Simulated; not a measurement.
The calculation used DFT PBE, scalar-relativistic, plane waves, PAW. All cells share a 420 eV cutoff and Γ-centred k meshes spaced about 0.3 Å⁻¹ or finer (0.25 for metals, 2π included). No spin polarisation.

Relaxed forms of Si3C4:

Cell 1.

```
CELL_PARAMETERS angstrom
3.00417 0.00000 0.00000
-1.50209 2.60169 0.00000
0.00000 0.00000 8.89321
ATOMIC_POSITIONS crystal
Si 0.00000 0.00000 0.50000
Si 0.66667 0.33333 0.17271
Si 0.33333 0.66667 0.82729
C 0.00000 0.00000 0.08587
C 0.33333 0.66667 0.62166
C 0.00000 0.00000 0.91413
C 0.66667 0.33333 0.37834
```

Cell 2.

```
CELL_PARAMETERS angstrom
1.51870 0.87682 17.32340
-1.51870 0.87682 17.32340
0.00000 -1.75364 17.32340
ATOMIC_POSITIONS crystal
Si 0.57339 0.57339 0.57339
Si 0.28886 0.28886 0.28886
Si 0.71147 0.71147 0.71147
Si 0.42684 0.42684 0.42684
Si 0.85787 0.85787 0.85787
Si 0.14235 0.14235 0.14235
C 0.25255 0.25255 0.25255
C 0.99807 0.99807 0.99807
C 0.67513 0.67513 0.67513
C 0.96842 0.96842 0.96842
C 0.39048 0.39048 0.39048
C 0.10601 0.10601 0.10601
C 0.53705 0.53705 0.53705
C 0.82153 0.82153 0.82153
```

Question: How do gap and energy differ between these forms?

Answer: Gaps on the mesh: 1.08 eV for cell 2, none for cell 1. Lowest in energy is cell 2; cell 1 lies 388 meV/atom higher. The lowest form also has the widest gap. Counting C atoms around Si (those within 1.25 times the shortest such distance or 1.15 times the sum of covalent radii, 1.27 where that leaves under three; a slash parts the counts of unlike sites): cell 1 (P-3m1, 9.9 Å³/atom) has Si 4/6 and C–C pairs (shortest 1.53 Å); cell 2 (R3m, 9.9 Å³/atom) has Si 4 and C–C pairs (shortest 1.54 Å).

Gaps are read on each cell's k mesh and can be smaller between its points; Kohn–Sham gaps at this level usually fall short of measured ones, and a small gap can close altogether. Even the lowest cell shown lies +0.05 eV/atom against the elements' standard structures at this level. Trial moments fell under 0.15 μB along the way in P-3m1; another start might hold them. With atoms moved at random, cell 2 came back. Cell 1 had no clear such test and can be a saddle point. Some types were kept out of the candidates beforehand, so the set may lack a known form.

The energy order and the gap both follow from how well each network matches its electron count. Cell 2 is essentially zinc-blende SiC with one silicon layer in the stack replaced by carbon. Every atom keeps a tetrahedral environment, and the valence electrons exactly fill the two-centre bonds, which gives a gap of 1.08 eV. In cell 1 the six-coordinate silicon creates more Si–C contacts than there are electron pairs to fill them. Its contacts are clearly stretched, and the missing gap fits this electron deficiency. Since both cells have 9.9 Å³/atom, the 388 meV/atom penalty reflects bonding rather than packing density.

Cell 2 pays a price too: its inserted carbon layer is held near the lateral spacing of SiC, so the in-layer C–C links are far longer than the 1.54 Å pair. These weakened σ bonds probably raise the energy and pull states into what would otherwise be a wider, SiC-like gap. Separation into SiC and carbon, which would relieve this strain, is the expected outcome but was not computed here.

Wall times, where recorded: PBE single point (2 runs, 7 atoms), 10 to 11 s each; PBE cell relaxation (2 runs, 7 to 14 atoms), 58 s to 10 min each. They ran on one thread of AMD EPYC 7R43 (Zen 3). Launch command: `dft run input.yaml --threads 1 --pin off --max-ram 2560MiB --backend cpu --events-out ev --progress --plain --runs-dir out`. This isn't a like-for-like benchmark. The hosts were shared with other jobs. The program was a development build.
